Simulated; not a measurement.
## Two states of MnO2

```
Mn O
1.0
     4.35632    0.00000    0.00000
     0.00000    4.35632    0.00000
     0.00000    0.00000    2.86363
Mn O
2 4
Direct
  0.00000 0.00000 0.00000
  0.50000 0.50000 0.50000
  0.30400 0.30400 0.00000
  0.69600 0.69600 0.00000
  0.80400 0.19600 0.50000
  0.19600 0.80400 0.50000
```

Single point with r2SCAN, with U_eff = 5.74 eV on Mn d (all-electron-ortho-atomic projectors). Cutoff 500 eV, PAW datasets, 5×5×8 Γ-centred k mesh, fermi-dirac filling (width 0.1 eV).

State A: Mn1 up, Mn2 up (collinear spin). State B: Mn1 up, Mn2 down (collinear spin).

Which state is lower, and how do they differ?

State A is lower by 8.2 meV an atom at zero smearing; in free energy at this smearing B lies +10.0 meV an atom from A. So small a gap isn't resolved on this mesh where a state is a metal.

```
state  free energy (meV/atom)  largest moment in a small sphere (μB)  net moment (μB/cell)  gap on mesh (eV)  pressure (GPa)  largest force (eV/Å)
    A                     0.0                                   2.91                  6.03             metal            15.8                  0.06
    B                    10.0                                   2.78                  0.00              0.62            11.9                  0.15
```

Origin: a known structure type with other elements, at an estimated volume, so it need not be a known compound. Caveats: another magnetic order, which this cell may not hold, can open a gap; atoms or cell far from equilibrium; an odd or shifted mesh can miss the band edges, so this level's true gap may be smaller.

Of two timed runs behind this (inputs of 6 atoms), the shorter took 79 s of wall time and the longer 86 s, on one thread (processor not recorded). The program was a development build.
